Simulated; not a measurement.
# TaP (CsCl type): a single-point run

The task is a single-point run on TaP (CsCl type). The structure is shown as the input types it.

Method: DFT, LDA, PAW with the program's default frozen-core files, scalar-relativistic.

## (1) Starting point

Symmetry: Pm-3m, No. 221, cubic system. The conventional cell has a = 2.840 Å, b = 2.840 Å, c = 2.840 Å, α = 90.00°, β = 90.00°, γ = 90.00°. Ta (site symmetry m-3m) has 8 P at 2.46 Å in its first shell of neighbours. P (site symmetry m-3m) is surrounded by 8 Ta at 2.46 Å.

Coordinates:

```
CELL_PARAMETERS angstrom
2.83988 0.00000 0.00000
0.00000 2.83988 0.00000
0.00000 0.00000 2.83988
ATOMIC_POSITIONS crystal
Ta 0.00000 0.00000 0.00000
P 0.50000 0.50000 0.50000
```

## (2) Input and run

The input, input.yaml:

```yaml
crystal:
  lattice:
    - [2.8398774169, 0.0, 0.0]
    - [0.0, 2.8398774169, 0.0]
    - [0.0, 0.0, 2.8398774169]
  atoms:
    - { symbol: Ta, position: [0.0, 0.0, 0.0] }
    - { symbol: P, position: [0.5, 0.5, 0.5] }
kpoints:
  mp_grid: { grid: [13, 13, 13] }
scf:
  occupations: { method: fermi_dirac, width: 0.05 }
  max_iter: 75
hamiltonian:
  xc: lda
  pseudopotentials: { kind: paw }
output:
  forces: true
  stress: true
  eigenvalues: true
  populations: true
basis:
  ecutrho_ratio: 1
```

Started as:

```sh
$ dft run input.yaml --threads 1 --pin off --max-ram 2048MiB --backend cpu --events-out ev --progress --plain --runs-dir out
```

Q: Will this input give a usable result? If not, why, and what should change?

This run ends as converged, with warnings (cutoff below recommended). It gives a pressure of 81 GPa, which is large; a structure far from rest gives such values too, whatever the setting.

In the input, basis.ecutrho_ratio is 1. The density cutoff must be at least four times the energy cutoff of the waves.

Run again and compare: delete basis.ecutrho_ratio (the default then holds).

Of two timed runs behind this (inputs of 2 atoms), the shorter took 2 s of wall time and the longer 2.7 s, on one thread of Intel Xeon Platinum 8375C (Ice Lake). The hosts were shared, and the program was a development build.
